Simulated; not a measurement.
# Bi chain started as a zigzag under tension and compression

Does stretching change the magnetism or the channel count of the Bi chain started as a zigzag?

Calculated with an electronic-structure code; DFT PBE, plane waves, PAW; relaxation of a chain's period, in the first sound run; inputs show where later runs differ.

## (1) Set-up

The cell holds 2 atoms: 2 Bi. Its edges and angles: a = 9.000 Å, b = 7.500 Å, c = 4.966 Å, α = 90.0°, β = 90.0°, γ = 90.0°. Vacuum lies along a and b. The structure's axis is c.

## (2) Relaxing the period

Band widths follow the bond lengths, so the chain is relaxed first. The atoms and the third cell vector are free; the box across stays fixed as vacuum. Moments are seeded so that a magnetic state can form if it lies lower. A Fermi-Dirac smearing is set since the result may be a metal. The pressure printed is a third of the stress's trace over the whole box, vacuum included; only the stress along the axis is relaxed.

input.yaml

```yaml
crystal:
  lattice:
    - [9.0, 0.0, 0.0]
    - [0.0, 7.5, 0.0]
    - [0.0, 0.0, 4.9656972622]
  atoms:
    - { symbol: Bi, position: [0.426658109, 0.5, 0.0], spin: 0.5 }
    - { symbol: Bi, position: [0.573341891, 0.5, 0.5], spin: 0.5 }
magnetization:
  spin_polarized: true
kpoints:
  mp_grid: { grid: [1, 1, 17] }
scf:
  occupations: { method: fermi_dirac, width: 0.05 }
hamiltonian:
  xc: pbe
relax:
  cell: { fix: [a, b, alpha, beta, gamma] }
  max_steps: 60
```

Run with:

```bash
$ dft run input.yaml --threads 4 --pin off --max-ram 8192MiB --backend cpu --events-out ev --progress --plain --runs-dir out
```

Numbers of over 12 decimals in the logs are rounded to 6 here.

Log:

```text
Engine: dft, x86_64-unknown-linux-gnu
Pseudopotentials: kind: paw
Pseudopotential: Bi, paw, valence charge 15, recommended cutoff 420 eV (normal), Bi.paw
Functional definition: PBE
  parameter kappa = 0.804
  parameter beta = 0.066725
  exchange = pbe_x(kappa = kappa, mu = beta*pi^2/3)
  correlation = pbe_c(beta = beta)
Crystal: 2 atoms, lattice volume = 335.185 Å³
Basis set: ecut = 420 eV, 6555 PW (Γ), exchange–correlation on 128×108×72 points (8 copies of the dense FFT grid, shifted against one another)
Bands: 20, of which v1, the nominal top of the filled ones, is band 15 counted from 1 (14 counted from 0)
Symmetry: 8 space group operations
Space group: Pmma (ITA 51), of the structure as read, at distance tolerance 6.9e-5 Å
Magnetic group: BNS 51.289 (UNI 387), of the structure as read, at distance tolerance 6.9e-5 Å
k-points: 9 of 17
Non-local potential: Bi, projectors of the file, l = 0: 2, l = 1: 2, l = 2: 2, l = 3: 2
PAW form: soft (Blöchl's): semilocal exchange-correlation on the pseudo side does not see the compensation charge
PAW one-centre angular grid: Bi, 590 points (default); XC on 64 Gauss nodes
Initial density: superposition of atomic densities (neutral atoms: chi_scale 0, normalization atom)
Starting moments: Σ|m| = 1 μB on 2 of 2 sites
Initial wavefunctions: pseudopotential atomic-orbital guess
Functional: x = pbe(κ = 0.804, μ = 0.219515), c = pbe(β = 0.066725)
iter 1 solved again at ethr=6.78e-4 eV; its pass at ethr=3.10e-3 eV (dr2=2.03e-1 eV) is discarded
SCF iter   1: F=—  HF=-24791.046252 eV  |F-HF|=—  |Δ(HF+E_count)|=         —  Δρ=8.69e-3 (↑8.69e-3 ↓7.96e-3)  dr2=2.07e-1  dr2_m=1.86e-1  M=0.175 μB ∫|m|=0.175 μB  β_m=0.30  ethr=6.78e-4  ⟨swp⟩=1.0  Hψ=2511  notcnv=0
preconditioner: auto → LDOS  [metal: Δε(μ)=0.058 eV  Ē_g=5.377 eV  σ=0.050 eV  W_gap=0.28  n_scr=38 (ndim 8)  ℏωp=5.3 eV  f_vac=0.630  D(μ)=2.39/eV (n_scr^D=8)]
spin=Collinear: LDOS preconditioning applied to the charge; magnetization (m = ρ↑ − ρ↓) channel mixes plain (no charge-response kernel on spin).
SCF iter   2: F=—  HF=-24791.038341 eV  |F-HF|=—  |Δ(HF+E_count)|=   7.91e-3  Δρ=6.07e-3 (↑6.07e-3 ↓5.77e-3)  dr2=1.13e-1  dr2_m=9.35e-2  M=0.140 μB ∫|m|=0.140 μB  β_m=0.30  ethr=6.78e-4  ⟨swp⟩=2.0  Hψ=418  notcnv=0
SCF iter   3: F=—  HF=-24791.017576 eV  |F-HF|=—  |Δ(HF+E_count)|=   2.08e-2  Δρ=4.21e-3 (↑3.77e-3 ↓4.21e-3)  dr2=7.03e-3  dr2_m=4.75e-2  M=0.103 μB ∫|m|=0.103 μB  β_m=0.30  ethr=3.78e-4  ⟨swp⟩=3.3  Hψ=590  notcnv=0
SCF iter   4: F=—  HF=-24791.027548 eV  |F-HF|=—  |Δ(HF+E_count)|=   9.97e-3  Δρ=2.83e-3 (↑2.78e-3 ↓2.83e-3)  dr2=1.56e-3  dr2_m=2.40e-2  M=0.085 μB ∫|m|=0.085 μB  β_m=0.30  ethr=2.34e-5  ⟨swp⟩=2.5  Hψ=635  notcnv=0
SCF iter   5: F=—  HF=-24791.031374 eV  |F-HF|=—  |Δ(HF+E_count)|=   3.83e-3  Δρ=2.03e-3 (↑2.03e-3 ↓1.95e-3)  dr2=1.95e-4  dr2_m=1.21e-2  M=0.069 μB ∫|m|=0.070 μB  β_m=0.30  ethr=5.21e-6  ⟨swp⟩=2.2  Hψ=525  notcnv=0
SCF iter   6: F=—  HF=-24791.033325 eV  |F-HF|=—  |Δ(HF+E_count)|=   1.95e-3  Δρ=1.43e-3 (↑1.41e-3 ↓1.43e-3)  dr2=3.12e-5  dr2_m=6.17e-3  M=0.057 μB ∫|m|=0.057 μB  β_m=0.30  ethr=6.49e-7  ⟨swp⟩=2.0  Hψ=616  notcnv=0
SCF iter   7: F=—  HF=-24791.034365 eV  |F-HF|=—  |Δ(HF+E_count)|=   1.04e-3  Δρ=1.01e-3 (↑1.01e-3 ↓1.01e-3)  dr2=9.22e-6  dr2_m=3.14e-3  M=0.048 μB ∫|m|=0.048 μB  β_m=0.30  ethr=1.04e-7  ⟨swp⟩=3.0  Hψ=678  notcnv=0
Mixer restart at iter 7: flushing history
spin-set hold released at iteration 7 (site moments contracting): the magnetisation degrees of freedom join the quasi-Newton model from the next iteration; the mixer history was flushed
SCF iter   8: F=—  HF=-24791.034940 eV  |F-HF|=—  |Δ(HF+E_count)|=   5.75e-4  Δρ=7.24e-4 (↑7.23e-4 ↓7.24e-4)  dr2=5.68e-6  dr2_m=1.61e-3  M=0.040 μB ∫|m|=0.040 μB  β_m=0.65  ethr=3.07e-8  ⟨swp⟩=2.0  Hψ=452  notcnv=0
SCF iter   9: F=—  HF=-24791.035732 eV  |F-HF|=—  |Δ(HF+E_count)|=   7.92e-4  Δρ=6.47e-5 (↑6.09e-5 ↓6.47e-5)  dr2=3.95e-7  dr2_m=1.20e-5  M=0.014 μB ∫|m|=0.015 μB  β_m=0.82  ethr=1.89e-8  ⟨swp⟩=3.0  Hψ=718  notcnv=0
SCF iter  10: F=—  HF=-24791.035790 eV  |F-HF|=—  |Δ(HF+E_count)|=   5.79e-5  Δρ=3.56e-5 (↑3.39e-5 ↓3.56e-5)  dr2=2.44e-7  dr2_m=3.68e-6  M=0.008 μB ∫|m|=0.008 μB  β_m=0.91  ethr=1.32e-9  ⟨swp⟩=3.0  Hψ=733  notcnv=0
SCF iter  11: F=—  HF=-24791.035811 eV  |F-HF|=—  |Δ(HF+E_count)|=   2.14e-5  Δρ=9.13e-6 (↑9.13e-6 ↓8.48e-6)  dr2=1.00e-6  dr2_m=7.68e-8  M=0.001 μB ∫|m|=0.001 μB  β_m=0.74  ethr=8.12e-10  ⟨swp⟩=4.0  Hψ=1006  notcnv=0
SCF iter  12: F=—  HF=-24791.035811 eV  |F-HF|=—  |Δ(HF+E_count)|=   4.97e-8  Δρ=2.62e-6 (↑2.62e-6 ↓2.45e-6)  dr2=3.70e-9  dr2_m=1.89e-8  M=0.000 μB ∫|m|=0.001 μB  β_m=0.87  ethr=3.33e-10  ⟨swp⟩=3.7  Hψ=1563  notcnv=0
SCF iter  13: F=—  HF=-24791.035811 eV  |F-HF|=—  |Δ(HF+E_count)|=   1.05e-7  Δρ=2.35e-7 (↑2.34e-7 ↓2.35e-7)  dr2=3.29e-10  dr2_m=7.39e-11  M=0.000 μB ∫|m|=0.000 μB  β_m=0.90  ethr=1.23e-11  ⟨swp⟩=4.1  Hψ=1071  notcnv=0
SCF iter  14: F=-24791.035811 eV  HF=-24791.035811 eV  |F-HF|=4.37e-11  |Δ(HF+E_count)|=  5.09e-10  Δρ=6.84e-8 (↑6.66e-8 ↓6.84e-8)  dr2=7.44e-11  dr2_m=6.36e-13  M=-0.000 μB ∫|m|=0.000 μB  ethr=1.10e-12  ⟨swp⟩=3.0  Hψ=770  notcnv=0
WARN: the starting moments were not kept: the SCF closed with an absolute magnetisation of 2.4e-6 μB, where they sum to 1 μB in size (2 sites). That is at most 0.1 of that sum. Measured as dr2_m measures the in/out step, that magnetisation stands 2.7e-13 eV from none, at or under the dr2_threshold of 1.0e-7 eV: it is no larger than a step whose dr2_m would equal this threshold. The system may hold no moment; this SCF [...]
SCF 1 converged in 14 iterations: F = -24791.035811 eV  dr2 = 7.44e-11
  greatest PAW one-centre occupation: 0.987 electrons in one spin orbital (limit 2), on the Bi atom at site 1 (counted from 0), in its partial waves of l = 2
relax step   1: F+E_penalty+E_count = -24791.03581129 eV  Δ(F+E_penalty+E_count) = +0.000e0 eV  max|allowed force component| = 1.217e0 eV/Å  Δτ_max = 0.0000 Å  P = +0.656 GPa  Ω = 335.185 Å³  fix = [a, b, alpha, beta, gamma]  reactions: a +0.802, b +0.253 GPa  (14 SCF iters, dr2 threshold 1.00e-7 eV, accepted)
Crystal: 2 atoms, lattice volume = 333.938 Å³
Basis set: ecut = 420 eV, 6531 PW (Γ), exchange–correlation on 128×108×72 points (8 copies of the dense FFT grid, shifted against one another)
Initial density: handed on by an earlier stage of this run
Starting moments: Σ|m| = 1 μB on 2 of 2 sites; this step starts from the density that it was given
Initial wavefunctions: those handed on with the density
[...]
relax step   4: F+E_penalty+E_count = -24791.64450692 eV  Δ(F+E_penalty+E_count) = -2.070e-1 eV  max|allowed force component| = 4.719e-1 eV/Å  Δτ_max = 0.0857 Å  P = -0.816 GPa  Ω = 318.135 Å³  energy of the carried Pulay correction = +6.957e-4 eV  fix = [a, b, alpha, beta, gamma]  reactions: a -0.543, b +0.268 GPa  (8 SCF iters, dr2 threshold 2.00e-7 eV, accepted)
[...]
relax step   5: F+E_penalty+E_count = -24791.80344329 eV  Δ(F+E_penalty+E_count) = -1.589e-1 eV  max|allowed force component| = 5.376e-1 eV/Å  Δτ_max = 0.0353 Å  P = -0.634 GPa  Ω = 301.376 Å³  energy of the carried Pulay correction = +1.416e-3 eV  fix = [a, b, alpha, beta, gamma]  reactions: a -0.680, b +0.278 GPa  (7 SCF iters, dr2 threshold 2.00e-7 eV, accepted)
[...]
relax step   6: F+E_penalty+E_count = -24791.88839228 eV  Δ(F+E_penalty+E_count) = -8.495e-2 eV  max|allowed force component| = 3.787e-1 eV/Å  Δτ_max = 0.0226 Å  P = +0.210 GPa  Ω = 285.041 Å³  energy of the carried Pulay correction = +2.155e-3 eV  fix = [a, b, alpha, beta, gamma]  reactions: a +0.284, b +0.277 GPa  (7 SCF iters, dr2 threshold 2.00e-7 eV, accepted)
[...]
relax step   7: F+E_penalty+E_count = -24791.89773512 eV  Δ(F+E_penalty+E_count) = -9.343e-3 eV  max|allowed force component| = 7.297e-2 eV/Å  Δτ_max = 0.0346 Å  P = +0.035 GPa  Ω = 280.779 Å³  energy of the carried Pulay correction = +2.355e-3 eV  fix = [a, b, alpha, beta, gamma]  reactions: a -0.225, b +0.286 GPa  (7 SCF iters, dr2 threshold 2.00e-7 eV, accepted)
[...]
relax step   8: F+E_penalty+E_count = -24791.89836401 eV  Δ(F+E_penalty+E_count) = -6.289e-4 eV  max|allowed force component| = 1.920e-3 eV/Å  Δτ_max = 0.0068 Å  P = +0.049 GPa  Ω = 282.033 Å³  energy of the carried Pulay correction = +2.296e-3 eV  fix = [a, b, alpha, beta, gamma]  reactions: a -0.140, b +0.284 GPa  (6 SCF iters, dr2 threshold 2.00e-7 eV, accepted)
Basis set: ecut = 420 eV, 5499 PW (Γ), exchange–correlation on 128×108×60 points (8 copies of the dense FFT grid, shifted against one another)
Initial wavefunctions: pseudopotential atomic-orbital guess (no wavefunctions were taken with the density)
iter 1 solved again at ethr=6.86e-8 eV; its pass at ethr=3.10e-3 eV (dr2=2.06e-5 eV) is discarded
SCF iter   1: F=—  HF=-24791.896848 eV  |F-HF|=—  |Δ(HF+E_count)|=         —  Δρ=4.09e-5 (↑4.09e-5 ↓4.09e-5)  dr2=3.61e-6  dr2_m=1.86e-12  M=0.000 μB ∫|m|=0.000 μB  β_m=0.30  ethr=6.86e-8  ⟨swp⟩=4.1  Hψ=3100  notcnv=0
preconditioner: auto → Resta (q_TF=auto, 1.878 Å⁻¹)  ε∞=1.9  [insulator: Δε(μ)=0.324 eV  Ē_g=6.631 eV  σ=0.050 eV  W_gap=0.92  n_scr=38 (ndim 8)  ℏωp=6.3 eV  f_vac=0.608  D(μ)=0.34/eV (n_scr^D=0)  ε∞_Penn≈1.9  vacuum switching on, ρ_ref=3.2e-3 e/Å³]
spin=Collinear: Resta preconditioning applied to the charge; magnetization (m = ρ↑ − ρ↓) channel mixes plain (no charge-response kernel on spin).
SCF iter   2: F=—  HF=-24791.896844 eV  |F-HF|=—  |Δ(HF+E_count)|=   3.54e-6  Δρ=2.81e-5 (↑2.81e-5 ↓2.81e-5)  dr2=1.57e-6  dr2_m=1.20e-12  M=0.000 μB ∫|m|=0.000 μB  β_m=0.57  ethr=1.20e-8  ⟨swp⟩=1.1  Hψ=368  notcnv=0
SCF iter   3: F=—  HF=-24791.896851 eV  |F-HF|=—  |Δ(HF+E_count)|=   6.48e-6  Δρ=3.63e-6 (↑3.63e-6 ↓3.63e-6)  dr2=2.33e-8  dr2_m=8.72e-14  M=0.000 μB ∫|m|=0.000 μB  β_m=0.64  ethr=5.22e-9  ⟨swp⟩=2.4  Hψ=648  notcnv=0
SCF iter   4: F=—  HF=-24791.896851 eV  |F-HF|=—  |Δ(HF+E_count)|=   6.37e-8  Δρ=4.21e-7 (↑4.21e-7 ↓4.20e-7)  dr2=7.53e-10  dr2_m=9.02e-15  M=0.000 μB ∫|m|=0.000 μB  β_m=0.76  ethr=7.77e-11  ⟨swp⟩=3.0  Hψ=642  notcnv=0
SCF iter   5: F=—  HF=-24791.896851 eV  |F-HF|=—  |Δ(HF+E_count)|=   1.36e-9  Δρ=5.07e-8 (↑5.07e-8 ↓5.07e-8)  dr2=3.84e-11  dr2_m=8.03e-16  M=0.000 μB ∫|m|=0.000 μB  β_m=0.70  ethr=2.51e-12  ⟨swp⟩=2.0  Hψ=598  notcnv=0
SCF iter   6: F=-24791.896851 eV  HF=-24791.896851 eV  |F-HF|=7.28e-12  |Δ(HF+E_count)|=  3.64e-12  Δρ=1.14e-8 (↑1.14e-8 ↓1.14e-8)  dr2=1.52e-12  dr2_m=1.86e-16  M=0.000 μB ∫|m|=0.000 μB  ethr=1.00e-12  ⟨swp⟩=6.0  Hψ=1590  notcnv=0
the starting moments were not kept: the SCF closed with an absolute magnetisation of 1.4e-8 μB, where they sum to 1 μB in size (2 sites). That is at most 0.1 of that sum. Measured as dr2_m measures the in/out step, that magnetisation stands 9.4e-18 eV from none, at or under the dr2_threshold of 2.0e-11 eV: it is no larger than a step whose dr2_m would equal this threshold.
SCF 9 converged in 6 iterations: F = -24791.896851 eV  dr2 = 1.52e-12
relax step   9: F+E_penalty+E_count = -24791.89685073 eV  Δ(F+E_penalty+E_count) = +1.513e-3 eV  max|allowed force component| = 1.231e-3 eV/Å  Δτ_max = 0.0000 Å  P = +0.046 GPa  Ω = 282.033 Å³  fix = [a, b, alpha, beta, gamma]  reactions: a -0.141, b +0.282 GPa  stress off target by 2.48e-3 GPa on what of the cell is left free  SCF on the basis re-selected at this cell (its energy is not comparable with the rows above)  (6 SCF iters)
basis re-selected at this cell: Δ(F+E_penalty+E_count) = +1.513e-3 eV, ΔP = -0.002 GPa vs the last step (what re-selecting the basis moved, of the pressure what is left beyond the Pulay correction that the steps carried, after the strain that the cell walked since its last selection, with what the two solves' SCF thresholds leave and, on support functions, any second-order correction that the steps lacked; it is no measure of the basis error at this ecutwfc). The dense FFT grid was sized anew with the basis: this SCF ran on 64×54×30 points, the steps before it on 64×54×36, so part of this shift can come from that change (see relax.cell in the input reference). [rest of the remark cut]
SCF converged after 6 iterations
Magnetization: 0.0000 μB (15.0000 up, 15.0000 down)
Absolute magnetization: 0.0000 μB (∫|ρ↑−ρ↓|, with the PAW one-centre terms)
Spin contamination: 0.0000 ħ² per cell (⟨S²⟩ above its minimum at these occupations)
Per-site moments (μB) at R_I (Å): [(2.34167962326506e-10, 1.196251), (2.341680895822568e-10, 1.196251)]
Free energy (F): -24791.896851 eV
Harris-Foulkes:  -24791.896851 eV  (|F-HF|=7.28e-12)
Internal energy: -24791.893062 eV  (E = F + TS)
E sigma→0 (E₀):  -24791.894956 eV
Entropy (-TS):   -0.003789 eV (-1.894 meV/atom)
Fermi energy:    -0.795578 eV
--- Per-component energies (eV) ---
  E_band       = -520.983151
  E_kinetic    = 603.624504
  E_local      = -6457.827955  (includes V_loc(G=0)·N_el)
  E_nonlocal   = 1118.238727
  E_hartree    = 2536.185187
  E_xc         = -299.987272
  E_vxc        = -284.940515  (∫ρ·V_xc dr)
  E_paw        = -21326.687754  (= ΣΔE_a)
  E_vpaw       = -572.447374  (= ΣTr[D̂ρ^β])
  E_aug_tail   = -0.000871  (compensation charges beyond the density's cutoff)
  E_ewald      = -965.437628
  E_smearing   = -0.003789  (= −TS)
  E_closure    = -0.000000  (closes the sum)
  Σ components = -24791.896851   (vs F -24791.896851, Δ=0.00e0)
--- Forces (eV/Å), atoms counted from 1 ---
  atom   1  Bi     0.00123067     0.00000000     0.00000000
  atom   2  Bi    -0.00123067     0.00000000     0.00000000
  max |Σ_I F_I| component: 2.17e-19 eV/Å
--- Stress (GPa, compression-positive) ---
       -0.140665       0.000000       0.000000
        0.000000       0.282478       0.000000
        0.000000       0.000000      -0.002483
  P = ⅓ Tr σ = 0.0464 GPa (0.464 kbar)
--- Relaxed structure (8 steps of the walk, 8 accepted, 1 SCFs on fresh bases) ---
  F+E_penalty+E_count = -24791.89685073 eV   max|allowed force component| = 1.231e-3 eV/Å   (the final SCF, on the basis selected at the relaxed cell)
  cell:  # Å, volume = 282.0333 Å³
    - [9.0, 0.0, 0.0]
    - [0.0, 7.5, 0.0]
    - [0.0, 0.0, 4.178270]
  atoms:
    - { symbol: Bi, position: [0.388258, 0.5, 0.0] }
    - { symbol: Bi, position: [0.611742, 0.5, 0.5] }
```

It took 75 s on 4 threads of AMD EPYC 7R43, shared host; peak memory 0.68 GiB; 2.3 min of CPU time.

Step by step:

```csv
step,energy less that of the first step (eV),largest force component (eV/Å),pressure (GPa),volume (Å³)
1,0.0000,1.2174,0.66,335.18
2,-0.3923,0.4746,-0.49,333.94
3,-0.4017,1.4195,-1.33,320.75
4,-0.6087,0.4719,-0.82,318.13
5,-0.7676,0.5376,-0.63,301.38
6,-0.8526,0.3787,0.21,285.04
7,-0.8619,0.0730,0.03,280.78
8,-0.8626,0.0019,0.05,282.03
9*,-0.8610,0.0012,0.05,282.03
```

Relaxation steps marked * repeat the geometry before them on a plane-wave basis chosen anew for their cell, so energy and pressure can jump there.

The run keeps the 8 symmetry operations that it works with, so distortions that break them were not tested.

```
cell as run  before  after   change
      c (Å)   4.966  4.178  -15.9 %
```

The atoms that moved most (Å, along periodic axes as changes of fractional coordinates times the final cell, across vacuum about the mean position):

```
atom      dx     dy     dz  length
 Bi1  -0.346  0.000  0.000   0.346
 Bi2   0.346  0.000  0.000   0.346
```

Final coordinates:

```xyz
2
Lattice="9.0000 0.0000 0.0000 0.0000 7.5000 0.0000 0.0000 0.0000 4.1783" Properties=species:S:1:pos:R:3
Bi    3.4943    3.7500    0.0000
Bi    5.5057    3.7500    2.0891
```

Numbers from this step:

* energy at zero smearing: -24791.8950 eV
* cell length along the wire: 4.178 Å

The cell's length comes to 4.178 Å with no moment. That is -16 % against the start, more than a small adjustment.

The cell shrank by 15.9 % in its periodic edges. From the first step to the last the energy fell by 0.861 eV, across changes of basis, and the largest move was 0.35 Å (Bi1 and 1 other atom alike).

[end of part 1 of 4]

[Logs are printed without paths, hosts, clocks, repeated set-up lines and the standing remarks that a program may print on its own settings, such as how far it seeks lower states.]

[Hosts, paths, dates, database ids (printed as entryN), source tags and the programs' standing remarks are cut or masked in the printed files.]
